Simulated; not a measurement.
# GaPt: from a guess to a relaxed structure

Where does this trial cell of GaPt go when cell and atoms are let free?

Program: an electronic-structure code. Level of theory: DFT PBE, scalar-relativistic, plane waves, PAW. These are calculated values, not measurements.

### Step 1. The structure to begin with

The structure is hexagonal, space group P6/mmm (No. 191). Conventional cell: a = 3.444 Å, b = 3.444 Å, c = 7.923 Å, α = 90.00°, β = 90.00°, γ = 120.00°. Ga (site symmetry -6m2) has 3 Ga at 1.99 Å in its first shell of neighbours. Around Pt (site symmetry -6m2) lie 3 Pt at 1.99 Å.

As a file:

```xyz
4
Lattice="3.4437 0.0000 0.0000 -1.7218 2.9823 0.0000 0.0000 0.0000 7.9233" Properties=species:S:1:pos:R:3 pbc="T T T"
Ga    0.0000    1.9882    0.0000
Ga    1.7218    0.9941    0.0000
Pt    0.0000    1.9882    3.9617
Pt    1.7218    0.9941    3.9617
```

Recipe of the guess: random cell by space group and Wyckoff sites (P6/mmm, No. 191). The dimensions are guesses.

### Step 2. A first look at the guess

input.yaml

```yaml
crystal:
  lattice:
    - [3.44367927, 0.0, 0.0]
    - [-1.72183964, 2.98231373, 0.0]
    - [0.0, 0.0, 7.9233171]
  atoms:
    - { symbol: Ga, position: [0.33333333, 0.66666667, 0.0] }
    - { symbol: Ga, position: [0.66666667, 0.33333333, 0.0] }
    - { symbol: Pt, position: [0.33333333, 0.66666667, 0.5] }
    - { symbol: Pt, position: [0.66666667, 0.33333333, 0.5] }
basis:
  ecutwfc: 420
kpoints:
  mp_grid: { grid: [6, 6, 2] }
hamiltonian:
  xc: pbe
scf:
  occupations: { method: gaussian, width: 0.1 }
  lower_state_search: "off"
output:
  forces: true
  stress: true
  eigenvalues: true
```

Launch:

```sh
> dft run input.yaml --threads 1 --pin off --max-ram 2560MiB --backend cpu --events-out ev --progress --plain --runs-dir out
```

The session goes on with these runs: rough relaxation on the coarse mesh; final relaxation.

What does the calculation give? Wanted: conventional cell; volume; energy over the elements; gap on the mesh.

The runs gave:

| quantity | value |
| --- | --- |
| symmetry at the end (tolerance 0.05 Å) | space group P6/mmm (No. 191) |
| conventional cell | a = 4.594 Å, b = 4.594 Å, c = 4.898 Å, α = 90.00°, β = 90.00°, γ = 120.00° |
| volume | 22.38 Å³/atom |
| energy over the elements | +0.16 eV/atom |
| gap on the mesh | none (metal) |

The space group P6/mmm (No. 191) is kept, and the volume per atom grows by 10.0 % from the first guess. The formation energy is positive, so the separate elements lie lower. No finished test with a distortion of lower symmetry is shown, so the end may be a saddle point. Spin-orbit coupling is left out for Pt.

Wall-clock times with 4 atoms in the input, where recorded: PBE single point, 5.9 s; PBE cell relaxation (3 runs), 33 s to 3.1 min each. They ran on one thread of Intel Xeon at 2.5 GHz (Skylake/Cascade Lake). This isn't a like-for-like benchmark. The hosts were shared, and the program was a development build.
